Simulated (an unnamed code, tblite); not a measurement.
## A script for BAs (GFN2-xTB)

These are simulated results from tblite 0.8.0, not measurements. The cell was built from a prototype and was relaxed with r2SCAN in plane waves (unnamed code). It may be hypothetical. It is a single sheet, repeated along a and b, with vacuum along c. All runs are without spin polarisation.

In-plane lattice: a = 3.366 Å, b = 3.366 Å, γ = 120.0°; thickness between the outer nuclei 0.00 Å. B has 3 As at 1.94 Å; As has 3 B at 1.94 Å.

tblite solves periodic systems at the zone centre alone, so the script builds a cluster of 3×3×1 conventional cells (18 atoms), which folds in a coarse mesh of k points.

Input script:

```python
import json
from ase import Atoms
from ase.build import make_supercell
from ase.units import Bohr, GPa, Hartree
from tblite.interface import Calculator

atoms = Atoms(['B', 'As'],
              cell=[[3.36570955, 0.0, 0.0], [-1.68285478, 2.91478997, 0.0], [0.0, 0.0, 24.6]],
              scaled_positions=[[0.333333333, 0.666666667, 0.333330765], [0.666666667, 0.333333333, 0.333335902]],
              pbc=True)
cluster = make_supercell(atoms, [[3, 0, 0], [0, 3, 0], [0, 0, 1]])
calc = Calculator('GFN2-xTB', cluster.numbers, cluster.positions / Bohr, lattice=cluster.cell[:] / Bohr, periodic=cluster.pbc)
calc.set('temperature', 0.02 / Hartree)
calc.set('max-iter', 150)
res = calc.singlepoint()
levels = res.get('orbital-energies') * Hartree
nv = round(res.get('orbital-occupations').sum() / 2)
cells = len(cluster) // len(atoms)
out = {'energy_per_cell': res.get('energy') * Hartree / cells, 'homo': levels[nv - 1], 'lumo': levels[nv],
       'stress': (-res.get('virial') * Hartree / cluster.get_volume() / GPa).tolist(), 'charges': res.get('charges')[:len(atoms)].tolist(), 'electrons': 2 * nv / cells}
json.dump(out, open('results.json', 'w'))
for key, value in out.items():
    print(key, value)
```

Command: `python run.py`.

The log:

```
------------------------------------------------------------
  cycle        total energy    energy error   density error
------------------------------------------------------------
      1     -31.59725036322  -3.1800922E+01   3.5549253E-01
      2     -31.43600153635   1.6124883E-01   4.4955288E-01
      3     -32.02659429477  -5.9059276E-01   2.1236712E-01
      4     -32.06128259139  -3.4688297E-02   2.2038914E-01
      5     -31.86323448716   1.9804810E-01   1.7434714E-01
      6     -32.05539104996  -1.9215656E-01   1.8640657E-01
      7     -32.07614283096  -2.0751781E-02   1.1830872E-01
      8     -32.08014029102  -3.9974601E-03   1.1104133E-01
      9     -32.08458709086  -4.4467998E-03   7.3170210E-02
     10     -32.08504300497  -4.5591411E-04   5.7989439E-02
     11     -32.08545847718  -4.1547222E-04   3.5307849E-02
     12     -32.08563146288  -1.7298570E-04   1.8330046E-02
     13     -32.08568072405  -4.9261167E-05   8.7379708E-03
     14     -32.08569375978  -1.3035726E-05   2.3988929E-03
     15     -32.08569478516  -1.0253878E-06   4.4744748E-04
     16     -32.08569482561  -4.0445308E-08   1.2059206E-04
     17     -32.08569483150  -5.8899516E-09   6.3329602E-06
------------------------------------------------------------

energy_per_cell -97.01069199110869
homo -7.204595634537037
lumo -6.853631596637885
stress [[0.9086440691294291, -4.048904408998174e-06, -5.1263502499747796e-11], [-4.04890440907168e-06, 0.9086394211918974, 3.052073337626212e-11], [-5.1263502501581694e-11, 3.052073337854284e-11, 0.09373147973638746]]
charges [0.10400435140460873, -0.10400377573459535]
electrons 8.0
```

The cycle table is in hartree for the whole cluster, and the lines after it are in eV (the energy for one cell). The printed stress is in GPa and positive in compression, and the pressure is its mean diagonal, here averaged over the vacuum too.

GFN2-xTB gives a gap of 0.35 eV. On the same cell, plane-wave PBE (unnamed code, 12×12×1 k points and the special points) gives a gap of 0.75 eV and r2SCAN a gap of 0.98 eV; on shared hosts these took about 9.1 and 22 core-seconds on the 2-atom cell. Semilocal gaps usually lie below measured ones. xTB was fitted to molecules, so gaps, charges and pressures of solids can be far off, and the gap also depends on the size of the cluster.

xTB was fitted mostly to molecules, and a small cluster samples few k points, so gaps, pressures and kinks along a curve can be far from a solid's.

Spin-orbit coupling is left out.
